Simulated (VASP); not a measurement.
# TiO (P-6m2) in VASP: a series of runs

The runs below take TiO through single point, with LDA+U, PBEsol+U.

Program: VASP 6.6.1. These are calculated values, not measurements. Logs are shortened: lines on timing, memory, paths and dates and some standing lists are left out, and cuts for length are marked.

### 1 The crystal as given

The structure is hexagonal, space group P-6m2 (No. 187). Conventional cell: a = 3.009 Å, b = 3.009 Å, c = 2.937 Å, α = 90.00°, β = 90.00°, γ = 120.00°. Ti (site symmetry -6m2) is surrounded by 6 O at 2.27 Å. O (site symmetry -6m2) has 6 Ti at 2.27 Å as nearest neighbours.

The cell comes from a database or a generator and needn't be the stable form of this composition.

### 2 Single point, LDA+U, collinear spin, zero start

File INCAR:

```
PREC = Accurate
ENCUT = 520
EDIFF = 1E-6
ISMEAR = 0
SIGMA = 0.05
LREAL = F
LASPH = T
NELM = 100
ALGO = Normal
ISIF = 2
LWAVE = F
LCHARG = T
ISPIN = 2
MAGMOM = 0 0
LORBIT = 11
LMAXMIX = 4
LDAU = T
LDAUTYPE = 2
LDAUL = 2 -1
LDAUU = 4 0
LDAUJ = 0 0
LDAUPRINT = 1
LELF = T
LVHAR = T
NBANDS = 20
```

File KPOINTS:

```
Automatic mesh
0
Gamma
  7 7 6
```

File POSCAR:

```
TiO
1.0
    3.0094341500      0.0000000000      0.0000000000
   -1.5047170800      2.6062464300      0.0000000000
    0.0000000000      0.0000000000      2.9370586300
Ti O
1 1
Direct
    0.0000000000      0.0000000000      0.0000000000
    0.6666666667      0.3333333333      0.5000000000
```

Potentials or basis: VASP PAW LDA potentials, release 64 (Ti_sv, O).

On the command line:

```
> cat potpaw_LDA.64/Ti_sv/POTCAR potpaw_LDA.64/O/POTCAR > POTCAR
> mpirun -np 1 vasp_std > vasp.out
```

OUTCAR:

```text
PREC = Accurate
   ENCUT = 520
   EDIFF = 1E-6
   ISMEAR = 0
   LREAL = F
   LASPH = T
   NELM = 100
   ISIF = 2
   ISPIN = 2
   LORBIT = 11

 ion  position               nearest neighbor table
   1  0.000  0.000  0.000-   2 2.27   2 2.27   2 2.27   2 2.27   2 2.27   2 2.27
   2  0.667  0.333  0.500-   1 2.27   1 2.27   1 2.27   1 2.27   1 2.27   1 2.27

  LATTYP: Found a hexagonal cell.
 ALAT       =     3.0094341500
 C/A-ratio  =     0.9759504557

  Lattice vectors:

 A1 = (   3.0094341500,   0.0000000000,   0.0000000000)
 A2 = (  -1.5047170800,   2.6062464300,   0.0000000000)
 A3 = (   0.0000000000,   0.0000000000,   2.9370586300)

Analysis of symmetry for initial positions (statically):
=====================================================================
 Subroutine PRICEL returns:
 Original cell was already a primitive cell.

 Routine SETGRP: Setting up the symmetry group for a
 hexagonal supercell.

 Subroutine GETGRP returns: Found 12 space group operations
 (whereof 12 operations were pure point group operations)
 out of a pool of 24 trial point group operations.

The static configuration has the point symmetry D_3h.

Analysis of symmetry for dynamics (positions and initial velocities):
=====================================================================
 Subroutine PRICEL returns:
 Original cell was already a primitive cell.

 Routine SETGRP: Setting up the symmetry group for a
 hexagonal supercell.

 Subroutine GETGRP returns: Found 12 space group operations
 (whereof 12 operations were pure point group operations)
 out of a pool of 24 trial point group operations.

The dynamic configuration has the point symmetry D_3h.

Analysis of structural, dynamic, and magnetic symmetry:
=====================================================================
 Subroutine PRICEL returns:
 Original cell was already a primitive cell.

 Routine SETGRP: Setting up the symmetry group for a
 hexagonal supercell.

 Subroutine GETGRP returns: Found 12 space group operations
 (whereof 12 operations were pure point group operations)
 out of a pool of 24 trial point group operations.

The overall configuration has the point symmetry D_3h.

 Subroutine INISYM returns: Found 12 space group operations
 (whereof 12 operations are pure point group operations),
 and found     1 'primitive' translations

----------------------------------------------------------------------------------------

                                     Primitive cell

  volume of cell :      23.0363

  direct lattice vectors                    reciprocal lattice vectors
     3.009434150  0.000000000  0.000000000     0.332288381  0.191846786  0.000000000
    -1.504717080  2.606246430  0.000000000     0.000000000  0.383693571  0.000000000
     0.000000000  0.000000000  2.937058630     0.000000000  0.000000000  0.340476690

  length of vectors
     3.009434150  3.009434157  2.937058630     0.383693572  0.383693571  0.340476690

  position of ions in fractional coordinates (direct lattice)
     0.000000000  0.000000000  0.000000000
     0.666666667  0.333333333  0.500000000

  ion indices of the primitive-cell ions
   primitive index   ion index
                 1           1
                 2           2

----------------------------------------------------------------------------------------

 KPOINTS: Automatic mesh

Automatic generation of k-mesh.
 Grid dimensions read from file:
 generate k-points for:    7    7    6

 Generating k-lattice:

[... 69 lines left out ...]
   POTIM  = 0.5000    time-step for ionic-motion
   TEBEG  =    0.0;   TEEND  =   0.0 temperature during run
   PSTRESS=    0.0 pullay stress
   NELECT =      18.0000    total number of electrons
   NUPDOWN=      -1.0000    fix difference up-down
   EMIN   =  10.00;   EMAX   =-10.00  energy-range for DOS
   EFERMI =   0.00;   METHOD = LEGACY
   ISMEAR =     0;   SIGMA  =   0.05  broadening in eV -4-tet -1-fermi 0-gaus
   EFERMI_NEDOS =   21; number of points for ismear=-14 and -15
   IALGO  =     38    algorithm
   IMIX   =      4    mixing-type and parameters
     AMIX     =   0.40;   BMIX     =  1.00
     AMIX_MAG =   1.60;   BMIX_MAG =  1.00
  volume/ion in A,a.u.               =      11.52        77.73
  Fermi-wavevector in a.u.,A,eV,Ry     =   1.507861  2.849444 30.934822  2.273645
  Thomas-Fermi vector in A             =   2.618391
   LORBIT       =     11    0 simple, 1 ext, 2 COOP (PROOUT), +10 PAW based schemes
 LDA+U is selected, type is set to LDAUTYPE =  2
   angular momentum for each species LDAUL =     2   -1
   U (eV)           for each species LDAUU =   4.0  0.0
   J (eV)           for each species LDAUJ =   0.0  0.0
   GGA     = CA    functional components
   LHFCALC =     F    Hartree Fock is set to
   AEXX    =    0.0000 exact exchange contribution
   IVDW    =     0    specifies the selected vdW correction
   LEPSILON=     F    determine dielectric tensor
   LRPA    =     F    only Hartree local field effects (RPA)
 spin polarized calculation
 Gauss-broadening in eV      SIGMA  =   0.05
  energy-cutoff  :      520.00
  volume of cell :       23.04
 maximum number of plane-waves:       634
 NGX is ok and might be reduce to    24
   NGX = 11   NGY = 11   NGZ = 11

 number of electron      18.0000000 magnetization       0.0000000

 number of electron      18.0000003 magnetization      -0.0000020

 Free energy of the ion-electron system (eV)
  ---------------------------------------------------
  ext. energy  EPLUGINS =         0.00000000
  ---------------------------------------------------
  free energy    TOTEN  =       -19.84490240 eV

  energy without entropy =      -19.84427957  energy(sigma->0) =      -19.84459099

atom =   1  type =  1  l = 2

 onsite density matrix

spin component  1

  0.2181  0.0000  0.0000 -0.0000 -0.0000
  0.0000  0.0777 -0.0000 -0.0000  0.0000
  0.0000 -0.0000  0.3197  0.0000  0.0000
 -0.0000 -0.0000  0.0000  0.0777 -0.0000
 -0.0000  0.0000  0.0000 -0.0000  0.2181

spin component  2

  0.2181  0.0000  0.0000 -0.0000 -0.0000
  0.0000  0.0777 -0.0000 -0.0000  0.0000
  0.0000 -0.0000  0.3197  0.0000  0.0000
 -0.0000 -0.0000  0.0000  0.0777 -0.0000
 -0.0000  0.0000  0.0000 -0.0000  0.2181

 occupancies and eigenvectors

  o =  0.0777  v =  0.0000  0.3789 -0.0000  0.9255  0.0000  0.0000  0.0000  0.0000  0.0000  0.0000      0.0000  0.0000  0.0000  0.0000  0.0000  0.0000  0.0000  0.0000  0.0000  0.0000
  o =  0.0777  v = -0.0000  0.9255 -0.0000 -0.3789 -0.0000  0.0000  0.0000  0.0000  0.0000  0.0000      0.0000  0.0000  0.0000  0.0000  0.0000  0.0000  0.0000  0.0000  0.0000  0.0000
  o =  0.0777  v =  0.0000  0.0000  0.0000  0.0000  0.0000 -0.0000 -0.3789 -0.0000 -0.9255 -0.0000      0.0000  0.0000  0.0000  0.0000  0.0000  0.0000  0.0000  0.0000  0.0000  0.0000
  o =  0.0777  v =  0.0000  0.0000  0.0000  0.0000  0.0000  0.0000 -0.9255 -0.0000  0.3789 -0.0000      0.0000  0.0000  0.0000  0.0000  0.0000  0.0000  0.0000  0.0000  0.0000  0.0000
  o =  0.2181  v =  0.8986  0.0000 -0.0000 -0.0000  0.4389  0.0000  0.0000  0.0000  0.0000  0.0000      0.0000  0.0000  0.0000  0.0000  0.0000  0.0000  0.0000  0.0000  0.0000  0.0000
  o =  0.2181  v =  0.4389 -0.0000  0.0000  0.0000 -0.8986  0.0000  0.0000  0.0000  0.0000  0.0000      0.0000  0.0000  0.0000  0.0000  0.0000  0.0000  0.0000  0.0000  0.0000  0.0000
  o =  0.2181  v =  0.0000  0.0000  0.0000  0.0000  0.0000  0.8989 -0.0000 -0.0000 -0.0000  0.4381      0.0000  0.0000  0.0000  0.0000  0.0000  0.0000  0.0000  0.0000  0.0000  0.0000
  o =  0.2181  v =  0.0000  0.0000  0.0000  0.0000  0.0000  0.4381  0.0000  0.0000  0.0000 -0.8989      0.0000  0.0000  0.0000  0.0000  0.0000  0.0000  0.0000  0.0000  0.0000  0.0000
  o =  0.3197  v = -0.0000 -0.0000 -1.0000 -0.0000 -0.0000  0.0000  0.0000  0.0000  0.0000  0.0000      0.0000  0.0000  0.0000  0.0000  0.0000  0.0000  0.0000  0.0000  0.0000  0.0000
  o =  0.3197  v =  0.0000  0.0000  0.0000  0.0000  0.0000 -0.0000 -0.0000 -1.0000 -0.0000 -0.0000      0.0000  0.0000  0.0000  0.0000  0.0000  0.0000  0.0000  0.0000  0.0000  0.0000

 number of electron      18.0000003 magnetization      -0.0000040

 Free energy of the ion-electron system (eV)
  ---------------------------------------------------
  ext. energy  EPLUGINS =         0.00000000
  ---------------------------------------------------
  free energy    TOTEN  =       -16.13277611 eV

  energy without entropy =      -16.13260478  energy(sigma->0) =      -16.13269044

 E-fermi :   9.3715     XC(G=0): -12.3563

 val. band max:        9.3466368734   @ k =   0.0000   0.0000   0.0000
 cond. band min:       9.4129927651   @ k =   0.0000   0.0000   0.5000
 fundamental gap:      0.0663558917
 Fermi energy:         9.3715159231

 spin component 1

 k-point     1 :       0.0000    0.0000    0.0000
  band No.  band energies     occupation
      1     -48.9402      1.00000
      2     -25.4484      1.00000
      3     -25.3044      1.00000
      4     -25.3044      1.00000
      5     -11.3430      1.00000
      6       4.1215      1.00000
[... 1097 lines left out ...]
     19      30.2243      0.00000
     20      34.4007      0.00000

 [... further k-points ...]
[... 5 lines left out ...]
  --------------------------------------------------------------------------------------
  -------------------------------------------------------------------------------------
  Total       -4.5610024     -4.5610024     -4.2280949      0.0000000     -0.0000000      0.0000000
  in kB     -317.2180872   -317.2180884   -294.0643432      0.0000006     -0.0000000      0.0000000
  external PRESSURE =    -309.5001729 kB  Pullay stress =       0.0000000 kB

 VOLUME and BASIS-vectors are now :
 -----------------------------------------------------------------------------
  energy-cutoff  :      520.00
  volume of cell :       23.04
      direct lattice vectors                 reciprocal lattice vectors
     3.009434150  0.000000000  0.000000000     0.332288381  0.191846786  0.000000000
    -1.504717080  2.606246430  0.000000000     0.000000000  0.383693571  0.000000000
     0.000000000  0.000000000  2.937058630     0.000000000  0.000000000  0.340476690

 POSITION                                       TOTAL-FORCE (eV/Angst)
 -----------------------------------------------------------------------------------
      0.00000      0.00000      0.00000         0.000000      0.000000      0.000000
      1.50472      0.86875      1.46853        -0.000000     -0.000000      0.000000
 -----------------------------------------------------------------------------------
    total drift:                                0.000000      0.000000      0.000000

  FREE ENERGIE OF THE ION-ELECTRON SYSTEM (eV)
  ---------------------------------------------------
  free  energy   TOTEN  =       -16.1327761050 eV

  energy  without entropy=      -16.1326047808  energy(sigma->0) =      -16.13269044

 total charge

# of ion       s       p       d       tot
------------------------------------------
    1        2.146   6.123   1.801  10.071
    2        1.535   3.411   0.000   4.945
--------------------------------------------------
tot          3.681   9.534   1.801  15.016

 magnetization (x)

# of ion       s       p       d       tot
------------------------------------------
    1       -0.000  -0.000  -0.000  -0.000
    2        0.000   0.000   0.000   0.000
--------------------------------------------------
tot          0.000   0.000  -0.000  -0.000
```

It took 16 s on 1 thread of Intel Xeon Platinum 8375C at 2.90GHz (Ice Lake), shared host; peak memory 0.15 GiB.

Results:

| Property | Result |
| --- | --- |
| Free energy | -16.1328 eV |
| Pressure | -31.0 GPa |
| Band gap on the k mesh | none (metal or under the smearing width) |
| Net moment | 0.00 μB per cell |
| Valence electrons inside the program's atomic spheres | Ti 10.07; O 4.95 |

Stress tensor (GPa, compression positive):
```
-31.72   0.00   0.00
  0.00 -31.72   0.00
  0.00   0.00 -29.41
```

Eigenvalues of the final occupation matrices:
```
    site  spin  trace               eigenvalues
site 1 d     1   0.91  0.08 0.08 0.22 0.22 0.32
site 1 d     2   0.91  0.08 0.08 0.22 0.22 0.32
```

Caveat: the pressure on the cell as given is tens of GPa.

[end of part 1 of 2]
